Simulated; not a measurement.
**Relaxing an invented Sb3S2 structure**

The calculation used DFT PBE, scalar-relativistic, plane waves, PAW. Cutoff 420 eV, Gaussian smearing, Γ-centred meshes. Cell and atoms relax first on a coarse mesh and then on a finer one. In between, the cell is made exact in the group found at 0.06 Å. In metals the finer mesh still leaves noise of several meV/atom or more. The steps can't lower the symmetry of their start. No spin polarisation.

The cell of Sb3S2 is invented: random cell by space group and Wyckoff sites (P4/mmm, No. 123). Lengths were set from tabulated atomic sizes, so they are only a guess.

```
Sb S
1.0
     5.25225    0.00000    0.00000
     0.00000    5.25225    0.00000
     0.00000    0.00000    5.17830
Sb S
3 2
Direct
  0.50000 0.00000 0.50000
  0.00000 0.50000 0.50000
  0.00000 0.00000 0.50000
  0.50000 0.50000 0.23287
  0.50000 0.50000 0.76713
```

Formation energies are uncorrected and refer to the elements' standard structures at the same level.

Question: What does it relax into?

Answer: The symmetry stays P4/mmm (No. 123). The volume per atom grows by 11.1 %, from 28.6 to 31.7 Å³. The shortest distance goes from 2.41 Å (S–S) to 2.02 Å (S–S). The ratio c/a of the conventional cell changes by a factor of 0.84. The energy falls by about 0.23 eV/atom (the start's value is from the coarse mesh). Conventional cell: a = 5.775 Å, c = 4.758 Å. Around Sb on a site of symmetry mmm lie 2 Sb at 2.89 Å and 4 S at 3.20 Å; around Sb on a site of symmetry 4/mmm lie 4 Sb at 2.89 Å; S has 1 S at 2.02 Å, 1 S at 2.74 Å and 4 Sb at 3.20 Å.

```
CELL_PARAMETERS angstrom
5.77476 0.00000 0.00000
0.00000 5.77476 0.00000
0.00000 0.00000 4.75830
ATOMIC_POSITIONS crystal
Sb 0.50000 0.00000 0.50000
Sb 0.00000 0.50000 0.50000
Sb 0.00000 0.00000 0.50000
S 0.50000 0.50000 0.21233
S 0.50000 0.50000 0.78767
```

Question: How does it come out in energy, and is it a metal?

Answer:

- Formation energy: +0.41 eV/atom
- Gap on the 8×8×8 mesh of the 5-atom cell: 0 eV (a metal)

A positive value: parting into the elements would lower its energy.

The last run used Gaussian smearing of 0.10 eV. Spin–orbit coupling, which can matter for Sb, is left out. An odd number of electrons in the primitive cell allows no gap without spin; a larger cell or a magnetic state could open one. The reference form of S is held partly by dispersion forces, which this level lacks. A structure relaxed within its symmetry needn't be a true minimum. Another cell of Sb3S2 relaxed alike, in R-3m, lies 0.31 eV/atom lower, so this cell isn't the stable form at this level.

Wall times with 5 atoms in the input, where recorded: PBE single point, 5 s; PBE cell relaxation (3 runs), 35 s to 6.2 min each. They ran on one thread of Arm Neoverse V2. Launch command: `dft run input.yaml --threads 1 --pin off --max-ram 2560MiB --backend cpu --events-out ev --progress --plain --runs-dir out`. The times give a sense of scale, and aren't a controlled comparison. The hosts were shared with other jobs. The program was a development build.
